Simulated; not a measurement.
An element in the sc structure gives these cold pressures by all-electron LAPW under PBE (scalar-relativistic, no spin polarisation).

```tsv
V (Å³/atom)	P (GPa)
18.35	0.01
16.88	21.4
15.41	54.1
13.95	104.5
12.48	181.8
11.01	307.3
9.54	525.9
8.26	877.2
```

Which element is it?

W. Its zero-pressure volume in this structure is near 18.4 Å³/atom; the volume and the steepness of P(V) together point to it, though neighbours can come close. Neighbours weren't tried against these numbers.

Cost: 8 timed runs behind this took 16 to 25 s of wall time each (median 18 s), on one thread of Intel Xeon Platinum 8488C (Sapphire Rapids). The hosts were shared with other jobs. The program was a development build.
